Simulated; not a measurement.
Theory: DFT PBE, scalar-relativistic, plane waves, PAW. Settings: cutoff 420 eV, Γ-centred meshes spaced at most about 0.3 Å⁻¹, and about 0.25 Å⁻¹ or finer for metals (2π included), Gaussian smearing. No spin polarisation.

Each guess is relaxed in cell and atoms at zero pressure, on a coarse mesh first where it starts far from rest and then on a converged one. The steps can't lower the symmetry of the start, but it can rise. Energies are static (0 K, no zero-point motion).

Two unrelaxed guesses for Ir₃Rh₂:

A.

```yaml
crystal:
  lattice:
    - [2.66702, 0.00000, 0.00000]
    - [-1.33351, 2.30971, 0.00000]
    - [0.00000, 0.00000, 22.65438]
  atoms:
    - { symbol: Ir, position: [0.33333, 0.66667, 0.65000] }
    - { symbol: Ir, position: [0.33333, 0.66667, 0.05000] }
    - { symbol: Ir, position: [0.33333, 0.66667, 0.45000] }
    - { symbol: Ir, position: [0.66667, 0.33333, 0.95000] }
    - { symbol: Ir, position: [0.66667, 0.33333, 0.35000] }
    - { symbol: Ir, position: [0.66667, 0.33333, 0.55000] }
    - { symbol: Rh, position: [0.33333, 0.66667, 0.85000] }
    - { symbol: Rh, position: [0.33333, 0.66667, 0.25000] }
    - { symbol: Rh, position: [0.66667, 0.33333, 0.75000] }
    - { symbol: Rh, position: [0.66667, 0.33333, 0.15000] }
```

B.

```yaml
crystal:
  lattice:
    - [-1.35120, 1.35120, 9.55444]
    - [1.35120, -1.35120, 9.55444]
    - [1.35120, 1.35120, -9.55444]
  atoms:
    - { symbol: Ir, position: [0.90000, 0.90000, 0.00000] }
    - { symbol: Ir, position: [0.10000, 0.10000, 0.00000] }
    - { symbol: Ir, position: [0.50000, 0.50000, 0.00000] }
    - { symbol: Rh, position: [0.30000, 0.30000, 0.00000] }
    - { symbol: Rh, position: [0.70000, 0.70000, 0.00000] }
```

Question: Do they relax into the same structure? If not, which is lower?

Answer: No. B ends lower, by 58 meV/atom. A: P-3m1 at 14.0 Å³/atom → P-3m1 at 14.4 Å³/atom; B: I4/mmm at 14.0 Å³/atom → I4/mmm at 14.3 Å³/atom. Counting all near atoms (those within 1.25 times the shortest distance at each site), the end of A and the end of B both have Ir 12, Rh 12. End of A. Conventional cell: a = 2.740 Å, c = 22.122 Å. Around Ir on its first site lie 3 Rh at 2.71 Å and 9 Ir at 2.73–2.74 Å; around Ir on its second site lie 3 Rh at 2.71 Å and 9 Ir at 2.72–2.74 Å; around Rh on its first site lie 3 Ir at 2.71 Å and 9 Rh at 2.72–2.74 Å; 2 more sites not described. End of B. Conventional cell: a = 2.726 Å, c = 19.265 Å. Ir on a site of symmetry 4mm is surrounded by 4 Rh at 2.72 Å and 8 Ir at 2.73 Å; Ir on a site of symmetry 4/mmm has 12 Ir at 2.73 Å; Rh is surrounded by 4 Ir at 2.72 Å and 8 Rh at 2.73–2.74 Å.

Cells without such a test can be saddle points. Shaken at random and relaxed again, the end of A came back. Neither end is the lowest form computed: that has Ir and Rh ordered on fcc sites, space group R-3m (No. 166) and lies 8 meV/atom below the better end. Spin–orbit coupling, which can matter for Ir, is left out. Some structure types and database cells were kept out of the candidates from the start, so a known form may be missing.
